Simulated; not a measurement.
# GaF (P4/mmm): further runs

Aim: see how the results for GaF move with the level of theory and the settings. Levels: r2SCAN0, r2SCANh, r2SCAN50, HF. Tasks: band structure.

All numbers are computed with an electronic-structure code; they aren't measurements. Logs are shortened: lines on timing, memory, paths and dates and some standing lists are left out, and cuts for length are marked.

## Step 1: The structure

It takes space group P4/mmm (No. 123, tetragonal). Conventional cell: a = 2.888 Å, b = 2.888 Å, c = 3.916 Å, α = 90.00°, β = 90.00°, γ = 90.00°. Ga (site symmetry 4/mmm) has 8 F at 2.83 Å and 4 Ga at 2.89 Å as nearest neighbours. Around F (site symmetry 4/mmm) lie 8 Ga at 2.83 Å and 4 F at 2.89 Å.

The cell was built by a generator and needn't be a form met in nature.

## Step 2: Band structure, r2SCAN0

The input, input:

```
crystal:
  lattice:
    - [2.8876551, 0.0, 0.0]
    - [0.0, 2.8876551, 0.0]
    - [0.0, 0.0, 3.9161309]
  atoms:
    - { symbol: Ga, position: [0.0, 0.0, 0.0] }
    - { symbol: F, position: [0.5, 0.5, 0.5] }
hamiltonian:
  xc: r2scan0
  pseudopotentials: { kind: paw }
kpoints:
  mp_grid: { grid: [5, 5, 4] }
  band_path:
    path:
      - [[0.0, 0.0, 0.0], [0.0, 0.5, 0.0], [0.5, 0.5, 0.0], [0.0, 0.0, 0.0], [0.0, 0.0, 0.5], [0.0, 0.5, 0.5], [0.5, 0.5, 0.5], [0.0, 0.0, 0.5]]
      - [[0.0, 0.5, 0.0], [0.0, 0.5, 0.5]]
      - [[0.5, 0.5, 0.0], [0.5, 0.5, 0.5]]
    npoints: 4
scf:
  occupations: { method: fermi_dirac, width: 0.05 }
  n_extra_bands: 6
output:
  forces: true
  stress: true
  eigenvalues: true
  fatbands: false
```

Potentials or basis: built-in PAW.

Standard output:

```text
Warning: output.stress: scf.convergence.dr2_threshold = 1e-7 eV (the SCF's general default) is looser than the 2e-10 eV advised for a printed stress (1e-10 eV for each atom of the cell: 2). What an SCF threshold leaves in a stress goes as its square root, and in the free energy as the threshold itself, and one threshold admits the most on a small cell: of the crystals measured, under no hybrid functional and no lock of the moments, on runs that ended without the residual-converged pass, on stresses that held no estimate of that error, the worst erred by over 100 MPa in a component at 1e-7 eV an atom and by under 5 at 1e-10. Set scf.convergence.dr2_threshold to 2e-10 eV or tighter. The threshold is an SCF's pass mark: one that does not reach it within its budget of iterations ends unconverged, or closes short of it on a stop that the run arms, and scf.convergence.dr2_threshold's page says what that costs each kind of run
Warning: output.stress: scf.exx.energy_threshold = 1e-6 eV is looser than the 2e-8 eV advised for a stress under a hybrid functional (1e-8 eV for each atom of the cell: 2). Every SCF of the exchange loop can meet its threshold on dr2 while the loop round them stops early: no threshold on dr2 bounds what that leaves in the stress. Set scf.exx.energy_threshold to 2e-8 eV or tighter. The threshold is the loop's pass mark: a loop that does not reach it within its budget of cycles ends unconverged, and scf.exx.energy_threshold's page has the law
scf.n_extra_bands = 6 over 10 filled bands (N_el = 20.0): the run solves 16 bands
GPUs: using 1 of 1 available (devices: 1).
Engine: dft, x86_64-unknown-linux-gnu
Pseudopotentials: kind: paw
Pseudopotential: Ga, paw, valence charge 13, recommended cutoff 500 eV (meta_gga), Ga.paw
Pseudopotential: F, paw, valence charge 7, recommended cutoff 500 eV (meta_gga), F.paw
Functional definition: r2SCAN0
  parameter a = 0.25
  parameter k0 = 0.174
  parameter k1 = 0.065
  parameter a1 = 4.9479
  exchange = (1 - a)*r2scan_x(k0 = k0, k1 = k1, a1 = a1) + a*exact_x
  correlation = r2scan_c
device memory: the entry about to start is reckoned to put 0.6 GiB on a device that reports 62.1 GiB free (of which the cap on the GPU budget leaves the run 18.0 GiB)
GPU FFT provider: cuFFT
GPU libraries: cuBLAS 13.8.2, cuFFT 12.4.0, cuSOLVER 12.3.4
Crystal: 2 atoms, lattice volume = 32.655 Å³
Basis set: ecut = 500 eV, 839 PW (Γ), exchange–correlation on 96×96×120 points (64 copies of the dense FFT grid, shifted against one another)
Bands: 16, of which v1, the nominal top of the filled ones, is band 10 counted from 1 (9 counted from 0)
Symmetry: 16 space group operations
Space group: P4/mmm (ITA 123), of the structure as read, at distance tolerance 3.2e-5 Å
k-points: 18 of 100
Non-local potential: Ga, projectors of the file, l = 0: 2, l = 1: 2, l = 2: 3, l = 3: 1
Non-local potential: F, projectors of the file, l = 0: 2, l = 1: 2, l = 2: 1
PAW form: soft (Blöchl's): semilocal exchange-correlation on the pseudo side does not see the compensation charge
PAW frozen core: Ga, regenerated for the run's functional, and the local potential with it (the file was generated under x = pbe(κ = 0.804, μ = 0.2195149727645171), c = pbe(β = 0.06672455060314922))
PAW frozen core: F, regenerated for the run's functional, and the local potential with it (the file was generated under x = pbe(κ = 0.804, μ = 0.2195149727645171), c = pbe(β = 0.06672455060314922))
PAW one-centre angular grid: Ga, 590 points (default); XC on 160 Gauss nodes
PAW one-centre angular grid: F, 302 points (default); XC on 160 Gauss nodes
Initial density: superposition of atomic densities (neutral atoms: chi_scale 0, normalization atom), corrected by the library's trained network
Initial wavefunctions: pseudopotential atomic-orbital guess
GPU buffer pool allocated for 17280 grid points (all kernels)
GPU transforms: local potential and band sums: pruned to the plane-wave sphere, on 24×24×30
Functional: x = r2scan, c = r2scan; τ floored in thin density (d = 2e-4 eV/Å³), warm-up for x = 0.75 r2scan + 0.25 exact, c = r2scan; τ floored in thin density (d = 2e-4 eV/Å³)
SCF iter   1: F=—  HF=-4599.525533 eV  |F-HF|=—  |Δ(HF+E_count)|=         —  Δρ=1.08e-2  dr2=3.59e-2  dr2_τ=2.04e-2  ethr=1.77e-3  ⟨swp⟩=10.6  Hψ=1337  notcnv=0
preconditioner: auto → none  [insulator: Δε(μ)=1.625 eV  Ē_g=21.546 eV  σ=0.050 eV  W_gap=1.00  n_scr=6 (ndim 8)  ℏωp=29.1 eV  f_vac=0.013  D(μ)=0.00/eV (n_scr^D=0)]
SCF iter   2: F=—  HF=-4599.535399 eV  |F-HF|=—  |Δ(HF+E_count)|=   9.87e-3  Δρ=8.74e-3  dr2=1.26e-2  dr2_τ=1.96e-3  ethr=1.80e-4  ⟨swp⟩=4.0  Hψ=875  notcnv=0
iter 3 solved again at ethr=5.21e-6 eV; its pass at ethr=6.29e-5 eV (dr2=1.04e-3 eV) is discarded
SCF iter   3: F=—  HF=-4599.532701 eV  |F-HF|=—  |Δ(HF+E_count)|=   2.70e-3  Δρ=1.81e-3  dr2=1.05e-3  dr2_τ=8.16e-5  ethr=5.21e-6  ⟨swp⟩=2.1  Hψ=1109  notcnv=0
SCF iter   4: F=-4599.532594 eV  HF=-4599.532599 eV  |F-HF|=5.51e-6  |Δ(HF+E_count)|=   1.01e-4  Δρ=1.05e-3  dr2=1.13e-4  dr2_τ=2.06e-5  ethr=5.21e-6  ⟨swp⟩=2.4  Hψ=480  notcnv=0
SCF 1 stopped early in 4 iterations: F = -4599.532594 eV  dr2 = 1.13e-4
device memory: the entry about to start is reckoned to put 1.2 GiB on a device that reports 62.1 GiB free (of which the cap on the GPU budget leaves the run 18.0 GiB)
GPU FFT provider: cuFFT
GPU libraries: cuBLAS 13.8.2, cuFFT 12.4.0, cuSOLVER 12.3.4
Initial density: handed on by an earlier stage of this run
Initial wavefunctions: those handed on with the density
GPU buffer pool allocated for 17280 grid points (all kernels)
GPU transforms: local potential and band sums: pruned to the plane-wave sphere, on 24×24×30
Functional: x = 0.75 r2scan + 0.25 exact, c = r2scan; τ floored in thin density (d = 2e-4 eV/Å³)
Exchange kernel: α = 0.2500, full range, Wigner–Seitz truncation, v(0) = 7538.0595 eV·Å³, q-mesh 5×5×4, nearest image of the exchange supercell L = 14.44 Å, pair-density grid 15×15×24, without the augmentation charges, whose exchange is taken in its separable form by FFT convolution over the k-point mesh (sized by the pseudopotential files, 24×24×30 at the most), smooth part of the exact exchange by density-matrix convolution in up to 1.91 GiB of GPU memory as planned if the GPU has room (build and FFT work areas not counted)
Frozen-core exchange: fock
SCF iter   1: F=—  HF=-4597.770454 eV  |F-HF|=—  |Δ(HF+E_count)|=         —  Δρ=1.29e-2  dr2=5.69e-2  dr2_τ=2.27e-3  ethr=5.64e-6  ⟨swp⟩=5.3  Hψ=1188  notcnv=0
preconditioner: auto → none  [insulator: Δε(μ)=2.724 eV  Ē_g=24.996 eV  σ=0.050 eV  W_gap=1.00  n_scr=6 (ndim 8)  ℏωp=29.1 eV  f_vac=0.008  D(μ)=0.00/eV (n_scr^D=0)]
SCF iter   2: F=—  HF=-4597.752163 eV  |F-HF|=—  |Δ(HF+E_count)|=   1.83e-2  Δρ=8.77e-3  dr2=1.56e-2  dr2_τ=2.01e-3  ethr=5.64e-6  ⟨swp⟩=4.1  Hψ=1108  notcnv=0
SCF iter   3: F=—  HF=-4597.749441 eV  |F-HF|=—  |Δ(HF+E_count)|=   2.72e-3  Δρ=1.92e-3  dr2=2.72e-3  dr2_τ=1.01e-4  ethr=5.64e-6  ⟨swp⟩=4.0  Hψ=778  notcnv=0
SCF iter   4: F=—  HF=-4597.758334 eV  |F-HF|=—  |Δ(HF+E_count)|=   8.89e-3  Δρ=1.93e-3  dr2=1.16e-3  dr2_τ=1.44e-5  ethr=5.05e-6  ⟨swp⟩=4.1  Hψ=775  notcnv=0
SCF iter   5: F=—  HF=-4597.757907 eV  |F-HF|=—  |Δ(HF+E_count)|=   4.27e-4  Δρ=4.83e-4  dr2=5.50e-5  dr2_τ=4.65e-7  ethr=5.05e-6  ⟨swp⟩=2.4  Hψ=481  notcnv=0
SCF iter   6: F=-4597.758015 eV  HF=-4597.758015 eV  |F-HF|=3.25e-8  |Δ(HF+E_count)|=   1.07e-4  Δρ=6.31e-5  dr2=2.75e-6  dr2_τ=1.28e-7  ethr=1.92e-7  ⟨swp⟩=4.0  Hψ=745  notcnv=0
SCF 2 stopped early in 6 iterations: F = -4597.758015 eV  dr2 = 2.75e-6
hybrid outer 1: dexx = +9.398e-3 eV, tail = 3.45e-5 eV
GPU FFT provider: cuFFT
GPU libraries: cuBLAS 13.8.2, cuFFT 12.4.0, cuSOLVER 12.3.4
GPU buffer pool allocated for 17280 grid points (all kernels)
GPU transforms: local potential and band sums: pruned to the plane-wave sphere, on 24×24×30
Exchange kernel: α = 0.2500, full range, Wigner–Seitz truncation, v(0) = 7538.0595 eV·Å³, q-mesh 5×5×4, nearest image of the exchange supercell L = 14.44 Å, pair-density grid 15×15×24, without the augmentation charges, whose exchange is taken in its separable form by FFT convolution over the k-point mesh (sized by the pseudopotential files, 24×24×30 at the most), smooth part of the exact exchange by density-matrix convolution in up to 1.91 GiB of GPU memory as planned if the GPU has room (build and FFT work areas not counted)
Frozen-core exchange: fock
SCF iter   1: F=—  HF=-4597.757712 eV  |F-HF|=—  |Δ(HF+E_count)|=         —  Δρ=9.57e-5  dr2=1.64e-6  dr2_τ=2.42e-8  ethr=8.64e-7  ⟨swp⟩=3.8  Hψ=699  notcnv=0
preconditioner: auto → none  [insulator: Δε(μ)=2.686 eV  Ē_g=24.796 eV  σ=0.050 eV  W_gap=1.00  n_scr=6 (ndim 8)  ℏωp=29.1 eV  f_vac=0.010  D(μ)=0.00/eV (n_scr^D=0)]
SCF iter   2: F=—  HF=-4597.757712 eV  |F-HF|=—  |Δ(HF+E_count)|=   3.82e-7  Δρ=4.06e-5  dr2=2.76e-7  dr2_τ=7.74e-9  ethr=6.92e-9  ⟨swp⟩=4.0  Hψ=752  notcnv=0
SCF iter   3: F=—  HF=-4597.757713 eV  |F-HF|=—  |Δ(HF+E_count)|=   5.22e-7  Δρ=4.94e-5  dr2=3.98e-7  dr2_τ=8.35e-9  ethr=1.14e-9  ⟨swp⟩=4.1  Hψ=591  notcnv=0
SCF iter   4: F=—  HF=-4597.757713 eV  |F-HF|=—  |Δ(HF+E_count)|=   1.93e-8  Δρ=4.35e-5  dr2=2.98e-7  dr2_τ=3.57e-9  ethr=1.14e-9  ⟨swp⟩=4.0  Hψ=714  notcnv=0
SCF iter   5: F=—  HF=-4597.757713 eV  |F-HF|=—  |Δ(HF+E_count)|=   4.62e-8  Δρ=1.64e-5  dr2=5.06e-8  dr2_τ=1.27e-9  ethr=1.14e-9  ⟨swp⟩=2.2  Hψ=472  notcnv=0
SCF iter   6: F=-4597.757713 eV  HF=-4597.757713 eV  |F-HF|=1.91e-11  |Δ(HF+E_count)|=   5.23e-9  Δρ=1.09e-6  dr2=1.65e-9  dr2_τ=1.59e-11  ethr=2.12e-10  ⟨swp⟩=4.0  Hψ=698  notcnv=0
SCF 3 converged in 6 iterations: F = -4597.757713 eV  dr2 = 1.65e-9
  Residual-converged pass: ⟨swp⟩=3.2  Hψ=535  notcnv=0  max |occ|·‖R‖ = 2.4e-6 eV (tolerance 2.4e-6 eV)  dr2=1.58e-9  dr2_τ=1.80e-11  dr2_onsite=6.47e-11  max |Δocc| = 1.1e-19
hybrid outer 2: dexx = +4.486e-7 eV, tail = 8.83e-9 eV, Δε = 6.62e-3 eV (about 1.53e-4 eV left of the loop's levels)
device memory: the entry about to start is reckoned to put 0.4 GiB on a device that reports 56.7 GiB free (of which the cap on the GPU budget leaves the run 18.0 GiB)
NSCF: frozen V_eff on 39 k-points, pencils in batches of 32, up to order 72
hybrid SCF converged: 2 outer / 12 inner (+4 warm-up), last move |dexx| = 4.49e-7 eV, tail = 8.83e-9 eV
Stability not checked: this state was not tested for a lower state beside it, because the functional holds exact exchange (a hybrid, or Hartree-Fock), whose exchange loop this test does not read (fock_operator; see scf.lower_state_search)
Free energy (F): -4597.757713 eV
Frozen-core exchange: fock
Harris-Foulkes:  -4597.757713 eV  (|F-HF|=1.91e-11)
Internal energy: -4597.757713 eV  (E = F + TS)
E sigma→0 (E₀):  -4597.757713 eV
Fermi energy:    4.932996 eV
--- Per-component energies (eV) ---
  E_band       = -173.943264
  E_kinetic    = 318.847502
  E_local      = -2427.444742  (includes V_loc(G=0)·N_el)
  E_nonlocal   = 494.501308
  E_hartree    = 1071.001451
  E_xc         = -108.821413
  E_vxc        = -132.464286  (∫ρ·V_xc dr)
  E_exx        = -82.241447  (= α·E_x^exact, valence–valence)
  E_paw        = -2148.875908  (= ΣΔE_a)
  E_vpaw       = -412.736060  (= ΣTr[D̂ρ^β])
  E_aug_tail   = 0.000975  (compensation charges beyond the density's cutoff)
  E_vtau       = 7.831873  (kinetic-family band-sum trace: ∫τ·v_τ [+ j·A + Jᵃ·Aᵃ] dr)
  E_ewald      = -1714.290386
  E_core_change = -0.435058  (= ΣΔE_core)
  E_smearing   = -0.000000  (= −TS)
  E_closure    = 0.000004  (closes the sum)
  Σ components = -4597.757713   (vs F -4597.757713, Δ=0.00e0)
--- Forces (eV/Å), atoms counted from 1 ---
  atom   1  Ga     0.00000000    -0.00000000    -0.00000000
  atom   2  F      0.00000000    -0.00000000    -0.00000000
  max |Σ_I F_I| component: 2.96e-29 eV/Å
--- Stress (GPa, compression-positive) ---
       -1.551494      -0.000000       0.000000
       -0.000000      -1.551494      -0.000000
        0.000000      -0.000000     -16.829164
  P = ⅓ Tr σ = -6.6441 GPa (-66.441 kbar)
--- Band table (eV; the first three rows and the last of 18) ---
  k-point 0: bands = ["-20.7186", "-13.5977", "-13.4679", "-13.3130", "-13.3130", "-13.2818", "-3.2664", "-0.5989", "0.9740", "0.9740", "11.7512", "15.1917", "16.6631", "16.6631", "18.4406", "23.9750"]
  k-point 1: bands = ["-20.6970", "-13.5972", "-13.4622", "-13.3155", "-13.3155", "-13.2817", "-4.0953", "0.8512", "1.0134", "1.0134", "9.3919", "16.4816", "16.4816", "18.0670", "18.8582", "24.7437"]
  k-point 2: bands = ["-20.6750", "-13.5968", "-13.4566", "-13.3179", "-13.3179", "-13.2816", "-4.6348", "1.0541", "1.0541", "2.3849", "7.4387", "16.3031", "16.3031", "19.4683", "21.9171", "23.1799"]
  k-point 17: bands = ["-20.3004", "-13.4746", "-13.4016", "-13.3976", "-13.2994", "-13.2274", "-0.3112", "-0.2296", "-0.1656", "3.3349", "7.6538", "9.5478", "11.2813", "16.5070", "19.6544", "20.2298"]
```

It took 21 s on 1 × NVIDIA H100 80GB HBM3 with 2 threads of AMD EPYC 7R13 (Zen 3), shared host; peak memory 2 GiB.

Results:

| Item | Value |
| --- | --- |
| Free energy | -4597.7577 eV |
| Pressure | -6.6 GPa |
| Band gap along the path | none (metal or under the smearing width) |

Stress tensor (GPa, compression positive):
```
 -1.55   0.00   0.00
  0.00  -1.55   0.00
  0.00   0.00 -16.83
```

Levels at the corners of the path, in eV from the Fermi level:
| point | band 8 | band 9 | band 10 | band 11 | band 12 | band 13 |
| --- | --- | --- | --- | --- | --- | --- |
| Γ | -5.53 | -3.96 | -3.96 | 6.82 | 10.26 | 11.73 |
| X | -4.77 | -3.73 | -1.86 | -0.46 | 6.88 | 13.80 |
| M | -5.61 | -4.49 | -0.33 | 3.20 | 3.20 | 8.86 |
| Γ | -5.53 | -3.96 | -3.96 | 6.82 | 10.26 | 11.73 |
| Z | -3.88 | -3.88 | -2.55 | 2.51 | 11.37 | 11.37 |
| R | -6.05 | -4.27 | -3.72 | 2.10 | 6.67 | 11.47 |
| A | -5.22 | -4.82 | 0.66 | 2.14 | 2.14 | 6.30 |
| Z | -3.88 | -3.88 | -2.55 | 2.51 | 11.37 | 11.37 |
| X | -4.77 | -3.73 | -1.86 | -0.46 | 6.88 | 13.80 |
| R | -6.05 | -4.27 | -3.72 | 2.10 | 6.67 | 11.47 |
| M | -5.61 | -4.49 | -0.33 | 3.20 | 3.20 | 8.86 |
| A | -5.22 | -4.82 | 0.66 | 2.14 | 2.14 | 6.30 |

Caveat: the k mesh is coarse (spacing up to 0.44 Å⁻¹), so the values aren't converged, least of all with exact exchange; the PAW data sets come from PBE, with cores solved anew for the run's functional, which leaves a small shift of forces and pressure; the thresholds are loose for stress.

## Step 3: Band structure, r2SCANh

input, as its differences from that of step 2:

```diff
@@ -9,3 +9,3 @@
 hamiltonian:
-  xc: r2scan0
+  xc: r2scanh
   pseudopotentials: { kind: paw }
```

Potentials or basis: built-in PAW.

Standard output:

```text
Warning: output.stress: scf.convergence.dr2_threshold = 1e-7 eV (the SCF's general default) is looser than the 2e-10 eV advised for a printed stress (1e-10 eV for each atom of the cell: 2). What an SCF threshold leaves in a stress goes as its square root, and in the free energy as the threshold itself, and one threshold admits the most on a small cell: of the crystals measured, under no hybrid functional and no lock of the moments, on runs that ended without the residual-converged pass, on stresses that held no estimate of that error, the worst erred by over 100 MPa in a component at 1e-7 eV an atom and by under 5 at 1e-10. Set scf.convergence.dr2_threshold to 2e-10 eV or tighter. The threshold is an SCF's pass mark: one that does not reach it within its budget of iterations ends unconverged, or closes short of it on a stop that the run arms, and scf.convergence.dr2_threshold's page says what that costs each kind of run
Warning: output.stress: scf.exx.energy_threshold = 1e-6 eV is looser than the 2e-8 eV advised for a stress under a hybrid functional (1e-8 eV for each atom of the cell: 2). Every SCF of the exchange loop can meet its threshold on dr2 while the loop round them stops early: no threshold on dr2 bounds what that leaves in the stress. Set scf.exx.energy_threshold to 2e-8 eV or tighter. The threshold is the loop's pass mark: a loop that does not reach it within its budget of cycles ends unconverged, and scf.exx.energy_threshold's page has the law
scf.n_extra_bands = 6 over 10 filled bands (N_el = 20.0): the run solves 16 bands
GPUs: using 1 of 1 available (devices: 1).
[... 4 set-up lines as earlier in the session ...]
Functional definition: r2SCANh
  parameter a = 0.1
[... 5 set-up lines as earlier in the session ...]
device memory: the entry about to start is reckoned to put 0.6 GiB on a device that reports 48.8 GiB free (of which the cap on the GPU budget leaves the run 18.0 GiB)
GPU FFT provider: cuFFT
[... 73 lines left out ...]
  E_hartree    = 1068.125267
  E_xc         = -127.862658
  E_vxc        = -157.419991  (∫ρ·V_xc dr)
  E_exx        = -32.811266  (= α·E_x^exact, valence–valence)
  E_paw        = -2179.521949  (= ΣΔE_a)
  E_vpaw       = -454.622992  (= ΣTr[D̂ρ^β])
  E_aug_tail   = 0.000976  (compensation charges beyond the density's cutoff)
  E_vtau       = 10.187216  (kinetic-family band-sum trace: ∫τ·v_τ [+ j·A + Jᵃ·Aᵃ] dr)
  E_ewald      = -1714.290386
  E_core_change = -0.579361  (= ΣΔE_core)
  E_smearing   = -0.000000  (= −TS)
  E_closure    = -0.000000  (closes the sum)
  Σ components = -4598.803758   (vs F -4598.803758, Δ=-9.09e-13)
--- Forces (eV/Å), atoms counted from 1 ---
  atom   1  Ga     0.00000000    -0.00000000    -0.00000000
  atom   2  F      0.00000000    -0.00000000    -0.00000000
  max |Σ_I F_I| component: 3.16e-29 eV/Å
--- Stress (GPa, compression-positive) ---
       -2.098404      -0.000000       0.000000
       -0.000000      -2.098404      -0.000000
        0.000000      -0.000000     -16.327793
  P = ⅓ Tr σ = -6.8415 GPa (-68.415 kbar)
--- Band table (eV; the first three rows and the last of 18) ---
  k-point 0: bands = ["-18.9975", "-11.5848", "-11.4520", "-11.2864", "-11.2864", "-11.2565", "-2.4472", "0.4011", "1.9783", "1.9783", "11.1671", "14.7368", "15.9580", "15.9580", "17.8903", "23.3494"]
  k-point 1: bands = ["-18.9767", "-11.5843", "-11.4461", "-11.2890", "-11.2890", "-11.2563", "-3.1567", "1.6881", "2.0155", "2.0155", "8.9351", "15.7920", "15.7920", "17.5531", "18.2926", "24.0914"]
  k-point 2: bands = ["-18.9556", "-11.5839", "-11.4402", "-11.2915", "-11.2915", "-11.2563", "-3.6415", "2.0536", "2.0536", "3.1406", "7.0397", "15.6282", "15.6282", "18.8718", "21.3605", "22.6676"]
  k-point 17: bands = ["-18.5945", "-11.4564", "-11.3782", "-11.3743", "-11.2749", "-11.2058", "0.7327", "0.7400", "0.8871", "3.6909", "7.2839", "9.0957", "10.7628", "16.0211", "19.0768", "19.6178"]
```

It took 22 s on 1 × NVIDIA H100 80GB HBM3 with 2 threads of AMD EPYC 7R13 (Zen 3), shared host; peak memory 1.9 GiB.

Results:

| Quantity | Value |
| --- | --- |
| Free energy | -4598.8038 eV |
| Pressure | -6.8 GPa |
| Band gap along the path | none (metal or under the smearing width) |

Stress tensor (GPa, compression positive):
```
 -2.10   0.00   0.00
  0.00  -2.10   0.00
  0.00   0.00 -16.33
```

Levels at the corners of the path, in eV from the Fermi level:
```csv
point,band 6,band 7,band 8,band 9,band 10,band 11,band 12,band 13,band 14,band 15
Γ,-16.26,-7.45,-4.61,-3.03,-3.03,6.16,9.73,10.95,10.95,12.88
X,-16.26,-6.44,-3.85,-2.81,-1.44,-0.66,6.26,12.97,13.74,15.01
M,-16.17,-4.65,-4.65,-3.58,-0.24,2.80,2.80,8.41,9.26,14.38
Γ,-16.26,-7.45,-4.61,-3.03,-3.03,6.16,9.73,10.95,10.95,12.88
Z,-16.26,-8.65,-2.95,-2.95,-1.87,2.03,10.62,10.62,13.87,16.35
R,-16.25,-5.16,-5.08,-3.81,-2.79,1.73,6.04,10.90,13.54,18.87
A,-16.17,-4.23,-4.23,-3.90,0.65,1.78,1.78,5.71,10.04,14.47
Z,-16.26,-8.65,-2.95,-2.95,-1.87,2.03,10.62,10.62,13.87,16.35
X,-16.26,-6.44,-3.85,-2.81,-1.44,-0.66,6.26,12.97,13.74,15.01
R,-16.25,-5.16,-5.08,-3.81,-2.79,1.73,6.04,10.90,13.54,18.87
M,-16.17,-4.65,-4.65,-3.58,-0.24,2.80,2.80,8.41,9.26,14.38
A,-16.17,-4.23,-4.23,-3.90,0.65,1.78,1.78,5.71,10.04,14.47
```

Caveat: the k mesh is coarse (spacing up to 0.44 Å⁻¹), so the values aren't converged, least of all with exact exchange; the PAW data sets come from PBE, with cores solved anew for the run's functional, which leaves a small shift of forces and pressure; the thresholds are loose for stress.

(Continued in part 2 of 2.)
